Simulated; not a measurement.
## Trial structures of SiC₅: starts and ends

Level of theory: DFT PBE, scalar-relativistic, plane waves, PAW. All cells share a 420 eV cutoff and Γ-centred k meshes spaced about 0.3 Å⁻¹ or finer (0.25 for metals, 2π included). No spin polarisation in the final relaxations.

Each guess was relaxed in cell and atoms at zero pressure, within the symmetry of its start. All energies are static (0 K, no zero-point motion). Coordination counts C atoms around Si (those within 1.25 times the shortest such distance or 1.15 times the sum of covalent radii, 1.27 where that leaves under three).

```tsv
guess	made from	start group	V start (Å³/atom)	end group	V end (Å³/atom)	coordination at the end	gap on mesh (eV)	E over the lowest end (meV/atom)
1	a cell proposed by chemical analogy	P3m1	11.3	P3m1	7.3	Si 4	1.24	119
2	a cell proposed by chemical analogy	P-62m	11.5	P-62m	14.3	Si 3	0	3
3	a cell proposed by chemical analogy	P6_3/mcm	11.3	P6_3/mcm	11.8	Si 3	0	0
4	a cell proposed by chemical analogy	I-4m2	11.3	?	?	?	?	?
5	a cell proposed by chemical analogy	R32	11.3	R32	13.9	Si 3	0	2
```

Guess 4 as it starts:

Space group I-4m2 (No. 119). a = 3.163 Å, b = 3.163 Å, c = 13.605 Å, α = 90.00°, β = 90.00°, γ = 90.00°
```json
{"atom": "Si", "site": "2a", "symmetry": "-4m2", "x": "0.0000", "y": "0.0000", "z": "0.0000"}
{"atom": "C", "site": "4f", "symmetry": "2mm.", "x": "0.5000", "y": "0.0000", "z": "0.0980"}
{"atom": "C", "site": "4e", "symmetry": "2mm.", "x": "0.5000", "y": "0.5000", "z": "0.1720"}
{"atom": "C", "site": "2c", "symmetry": "-4m2", "x": "0.0000", "y": "0.5000", "z": "0.2500"}
```

Problem. Predict the end of this guess and its energy over the lowest end.

Solution. It ends in Si and C ordered on diamond sites, space group I-4m2 (No. 119), with a = 2.702 Å, c = 11.848 Å, 7.2 Å³/atom and a gap of 1.50 eV. It lies 83 meV/atom over the lowest end, above guess 2 and below guess 1. Counting C atoms around Si, this end has Si 4 and the lowest (guess 3) has Si 3. This end and the lowest (guess 3) both hold C–C nets.

```yaml
crystal:
  lattice:
    - [-1.35089, 1.35089, 5.92413]
    - [1.35089, -1.35089, 5.92413]
    - [1.35089, 1.35089, -5.92413]
  atoms:
    - { symbol: Si, position: [0.00000, 0.00000, 0.00000] }
    - { symbol: C, position: [0.10268, 0.60268, 0.50000] }
    - { symbol: C, position: [0.67542, 0.67542, 0.00000] }
    - { symbol: C, position: [0.39732, 0.89732, 0.50000] }
    - { symbol: C, position: [0.32458, 0.32458, 0.00000] }
    - { symbol: C, position: [0.75000, 0.25000, 0.50000] }
```

Energies over the elements count from the elements' standard structures at the same level, with no fitted energy shifts.

Problem. Is the lowest end bound against the elements?

Solution. No: its formation energy is +0.39 eV/atom. It can't be a ground state, since the elements alone are lower.

No dispersion correction is applied, so the spacing and binding between layers, chains or molecules are poorly described (P6_3/mcm, R32, P-62m), and this can change margins and order among such cells. Kohn–Sham gaps at this level usually fall short of measured ones. The zero gap of P6_3/mcm, R32, P-62m may come from the functional, which often closes small gaps, or the cell may be a true semimetal. The reference form of C is held partly by dispersion forces, which this level lacks. With atoms moved at random, P6_3/mcm came back. Without a clear test, and held by symmetry: R32, P-62m, I-4m2 and P3m1. A lower structure may well exist outside this small set. Some types were kept out of the candidates beforehand, so the set may lack a known form.

Time and hardware: 10 of the runs behind this (PBE cell relaxation; inputs of 6 to 12 atoms) took 14 s to 3.2 min of wall time each (median 30 s), on one thread of Arm Neoverse V2. Launch command: `dft run input.yaml --threads 1 --pin off --max-ram 2560MiB --backend cpu --events-out ev --progress --plain --runs-dir out`. The hosts were shared with other jobs. The program was a development build.
